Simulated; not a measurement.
**TeRh: relaxed-ion elastic tensor**

Theory: DFT PBE, scalar-relativistic, plane waves, PAW. Cutoff 420 eV, 10×10×6 k-points (Γ-centred), Gaussian smearing of 0.10 eV. No spin polarisation.

Relaxed structure:
```
Te Rh
1.0
     4.02854    0.00000    0.00000
     0.00000    4.02854    0.00000
     0.00000    0.00000    6.10052
Te Rh
2 2
Cartesian
  0.0000 2.0143 4.4393
  2.0143 0.0000 1.6612
  2.0143 2.0143 0.0000
  0.0000 0.0000 0.0000
```

The structure comes from a generated guess, relaxed at this level; another structure or a mixture of phases may lie lower. In a metal, frequencies and elastic constants depend on the k mesh and the smearing, soft modes and shear constants most. Spin–orbit coupling is left out, which matters for heavy elements. No dispersion correction is applied, so modes and constants that involve weak contacts between layers, chains or molecules come out too soft.

Q: Give the relaxed-ion elastic constants (GPa, Voigt order xx yy zz yz xz xy, on the Cartesian axes of the cell above).

A:
```
87.2 57.4 12.2  0.0  0.0  0.0
57.4 87.2 12.2  0.0  0.0  0.0
12.2 12.2 22.9  0.0  0.0  0.0
 0.0  0.0  0.0  2.5  0.0  0.0
 0.0  0.0  0.0  0.0  2.5  0.0
 0.0  0.0  0.0  0.0  0.0 64.6
```

Q: Is the crystal stable against homogeneous strain?

A: Too close to call: the least eigenvalue is 2.5 GPa, within what the k mesh leaves open in a metal.

The PBE elastic-constant run behind this (4 atoms in its input) took 16 min of wall time on one thread of Intel Xeon at 2.7 GHz, with a peak memory of 0.87 GiB. The command was `dft run input.yaml --threads 1 --pin off --max-ram 2560MiB --backend cpu --events-out ev --progress --plain --runs-dir out`. The host was shared with other jobs. The program was a development build.
